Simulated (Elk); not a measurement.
## Eigenvalues along a path: a virtual crystal with nuclear charges 33.43, 32.57

```
cell (Å)
  0.0000 2.3814 2.3814
  2.3814 0.0000 2.3814
  2.3814 2.3814 0.0000
atom  nuclear charge  fractional position
  1  33.43  0.0000 0.0000 0.0000
  2  32.57  0.5000 0.5000 0.5000
```

The cell is a prototype at a set volume, not relaxed; it needn't be the stable phase.

Level of theory: DFT with LDA, scalar-relativistic, in Elk 11.2.3 (with local patches); a Γ-centred 11×11×11 k mesh, Fermi–Dirac smearing of 0.027 eV, R·Kmax = 7.5, lmax = 8, sphere radii Z=33.43 2.14, Z=32.57 2.14 bohr, no spin polarisation. all-electron APW+lo with Dirac cores.

Fractional nuclear charges stand for the mean of neighbouring elements (virtual-crystal approximation).

Elk's basis wasn't converged run by run.

Path points, in fractions of the reciprocal vectors: Γ (0.000, 0.000, 0.000), X (0.500, 0.000, 0.500), U (0.625, 0.250, 0.625), K (0.375, 0.375, 0.750), L (0.500, 0.500, 0.500), W (0.500, 0.250, 0.750). The distance column jumps between branches of the path. Levels in eV from the Fermi level; bands 11 to 21, counted from the lowest band of the run. The gap is zero.

```
# k(1/Å) point b11 b12 b13 b14 b15 b16 b17 b18 b19 b20 b21
0.000 Γ -19.58 -3.02 -3.02 -3.02 -1.82 5.02 5.02 5.02 5.58 5.58 5.58
0.126 - -19.52 -3.73 -3.17 -3.17 -1.00 4.49 4.71 5.22 5.22 5.70 5.70
0.251 - -19.35 -4.72 -3.56 -3.56 0.32 2.59 4.03 5.58 5.58 6.24 6.24
0.377 - -19.06 -5.63 -4.09 -4.09 0.45 1.95 3.28 5.92 5.92 7.28 7.28
0.503 - -18.66 -6.43 -4.66 -4.66 -1.48 2.56 3.51 6.32 6.32 8.63 8.63
0.628 - -18.15 -7.13 -5.21 -5.21 -3.35 1.93 5.21 6.82 6.82 10.18 10.20
0.754 - -17.53 -7.74 -5.70 -5.70 -5.09 1.40 6.98 7.38 7.38 10.70 11.96
0.879 - -16.81 -8.30 -6.63 -6.12 -6.12 0.96 8.00 8.00 8.80 11.30 13.88
1.005 - -16.03 -9.01 -7.75 -6.44 -6.44 0.64 8.61 8.61 10.57 11.92 15.53
1.131 - -15.26 -9.97 -8.27 -6.66 -6.66 0.42 9.14 9.14 12.13 12.48 16.28
1.256 - -14.69 -10.70 -8.46 -6.77 -6.77 0.31 9.46 9.46 12.85 13.15 16.84
1.319 X -14.60 -10.81 -8.48 -6.78 -6.78 0.30 9.51 9.51 12.91 13.30 16.90
1.378 - -14.59 -10.80 -8.65 -6.77 -6.64 0.36 9.33 9.46 13.11 13.24 16.17
1.494 - -14.51 -10.70 -9.52 -6.66 -5.96 0.85 8.29 9.09 12.83 14.35 14.80
1.611 - -14.36 -10.58 -10.50 -6.43 -5.23 1.80 7.00 8.46 12.05 13.64 13.92
1.727 - -14.18 -11.58 -10.21 -6.09 -4.58 3.12 5.70 7.67 11.03 12.64 12.64
1.786 U -14.12 -12.01 -10.03 -5.88 -4.26 3.88 5.07 7.26 10.49 12.03 12.17
2.593 K -14.12 -12.01 -10.03 -5.88 -4.26 3.88 5.07 7.26 10.49 12.03 12.17
2.721 - -14.31 -12.50 -9.56 -5.33 -3.58 3.77 5.56 6.54 9.33 10.80 11.17
2.848 - -15.03 -12.24 -8.99 -4.66 -2.87 2.58 5.26 8.03 8.25 9.69 10.22
2.975 - -15.90 -11.63 -8.32 -3.87 -2.10 1.50 4.43 7.27 8.70 9.32 10.21
3.102 - -16.73 -10.85 -7.58 -3.00 -1.24 0.57 3.63 6.42 7.83 8.50 12.09
3.230 - -17.47 -9.92 -6.76 -2.13 -0.30 -0.12 2.88 5.71 7.08 7.77 12.25
3.357 - -18.11 -8.87 -5.91 -1.73 -0.10 0.72 2.18 5.16 6.45 7.14 11.19
3.484 - -18.64 -7.72 -5.06 -2.04 0.87 1.50 1.82 4.78 5.93 6.61 9.18
3.611 - -19.05 -6.48 -4.27 -2.44 0.77 2.14 2.96 4.61 5.53 6.19 7.47
3.738 - -19.35 -5.18 -3.61 -2.76 -0.07 3.52 4.10 4.66 5.25 5.88 6.16
3.866 - -19.52 -3.89 -3.17 -2.95 -1.06 4.85 4.87 5.03 5.07 5.39 5.67
3.993 Γ -19.58 -3.02 -3.02 -3.02 -1.82 5.02 5.02 5.02 5.58 5.58 5.58
4.113 - -19.53 -3.87 -3.03 -3.03 -1.13 4.92 5.04 5.04 5.22 5.22 5.48
4.233 - -19.37 -5.20 -3.04 -3.04 -0.31 4.19 4.19 4.71 5.32 5.50 5.50
4.354 - -19.11 -6.60 -3.05 -3.05 0.22 3.19 3.19 4.30 5.52 6.05 6.05
4.474 - -18.74 -8.00 -3.04 -3.04 0.46 2.24 2.24 3.75 6.19 6.80 6.80
4.594 - -18.27 -9.37 -2.99 -2.99 0.52 1.35 1.35 3.17 7.19 7.72 7.72
4.714 - -17.70 -10.67 -2.89 -2.89 0.52 0.57 0.57 2.64 8.38 8.81 8.81
4.835 - -17.03 -11.90 -2.75 -2.75 -0.11 -0.11 0.53 2.18 9.71 10.05 10.05
4.955 - -16.30 -13.01 -2.56 -2.56 -0.66 -0.66 0.57 1.82 11.13 11.42 11.42
5.075 - -15.62 -13.88 -2.41 -2.41 -0.99 -0.99 0.61 1.61 12.55 12.92 12.92
5.135 L -15.48 -14.05 -2.38 -2.38 -1.04 -1.04 0.62 1.59 12.96 13.51 13.51
5.197 - -15.46 -14.03 -2.65 -2.54 -1.04 -0.90 0.78 1.77 12.49 13.08 13.64
5.322 - -15.36 -13.92 -3.86 -3.49 -0.99 -0.53 1.91 2.93 11.06 11.61 13.81
5.446 - -15.17 -13.70 -5.19 -4.73 -0.84 -0.27 3.51 4.53 9.72 10.25 14.08
5.571 - -14.89 -13.38 -6.43 -5.99 -0.63 0.01 5.22 6.26 8.52 9.09 14.49
5.695 - -14.55 -12.97 -7.54 -7.15 -0.37 0.32 6.58 7.43 8.05 8.47 15.06
5.819 - -14.20 -12.49 -8.45 -8.18 -0.12 0.63 6.56 6.65 9.34 9.55 15.83
5.944 - -13.90 -12.03 -9.08 -8.98 0.08 0.88 6.12 6.13 10.55 10.66 16.85
6.068 W -13.78 -11.81 -9.31 -9.31 0.16 0.98 5.94 5.94 11.07 11.07 17.34
6.188 - -13.89 -11.59 -9.79 -8.77 -1.17 2.39 4.37 7.65 10.57 11.64 16.89
6.308 - -14.12 -11.05 -10.18 -8.19 -2.74 2.96 4.20 9.47 10.16 12.26 16.18
6.428 - -14.34 -10.49 -10.31 -7.62 -4.21 1.77 6.04 9.84 11.31 12.97 15.30
6.548 - -14.50 -10.69 -9.46 -7.12 -5.54 0.86 7.83 9.63 12.72 14.13 14.20
6.668 - -14.59 -10.79 -8.65 -6.82 -6.58 0.36 9.26 9.52 13.12 13.24 16.00
6.728 X -14.60 -10.81 -8.48 -6.78 -6.78 0.30 9.51 9.51 12.91 13.30 16.90
```

The Elk run behind this (2 atoms in its input) took 34 s on one thread of Arm Neoverse N1. The command was `OMP_NUM_THREADS=1 elk`. The host was shared with other jobs.
